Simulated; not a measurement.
## What relativity does to SrTe

```xyz
2
Lattice="4.0858 0.0000 0.0000 0.0000 4.0858 0.0000 0.0000 0.0000 4.0858" Properties=species:S:1:pos:R:3 pbc="T T T"
Sr    0.0000    0.0000    0.0000
Te    2.0429    2.0429    2.0429
```

The cell comes from a relaxation on PAW files under the same functional, begun from a database entry that needn't be the ground state.

All-electron LAPW under PBE, with a Γ-centred 7×7×7 k mesh, Fermi–Dirac smearing of 0.02 eV, no spin polarisation. The basis error target is 0.5 meV/atom. The same cell is solved at each level of relativity (Schrödinger's equation, the scalar-relativistic one, Dirac's), and each level may then relax the cell.

The elements are taken as Sr fcc, Te trigonal Te, each relaxed on PAW files under the same functional and computed by the same method as the compound; zero-point and thermal terms are left out. PBE lacks dispersion, which leaves layered or molecular solids underbound, be they references or the compound itself. Formation energies keep the scalar-relativistic cells of compound and elements, so at the other levels neither side is at rest.

```tsv
level	P at the cell (GPa)	gap (eV)	ΔE(formation) at the fixed cells (eV/atom)	relaxed V (Å³/atom)
scalar-relativistic	0.00	?	-1.507	34.10
non-relativistic	0.42	0.51	?	34.47
with spin–orbit coupling	0.02	0.47	-1.497	–
```

Give the missing entry: row "non-relativistic", column "ΔE(formation) at the fixed cells (eV/atom)".

-1.605.

Fill in "gap (eV)" for the row "scalar-relativistic".

0.48.

Does scalar relativity shrink or swell this crystal?

It shrinks it by 1.1 % in volume against the non-relativistic cell.

Timing: 6 timed runs behind this (inputs of 2 atoms) needed 9.8 to 79 s of wall time each (median 13 s), on one thread of Arm Neoverse V1. Launch command: `dft run input.yaml --threads 1 --pin off --max-ram 2048MiB --backend cpu --events-out ev --progress --plain --runs-dir out`. The hosts were shared with other jobs. The program was a development build.
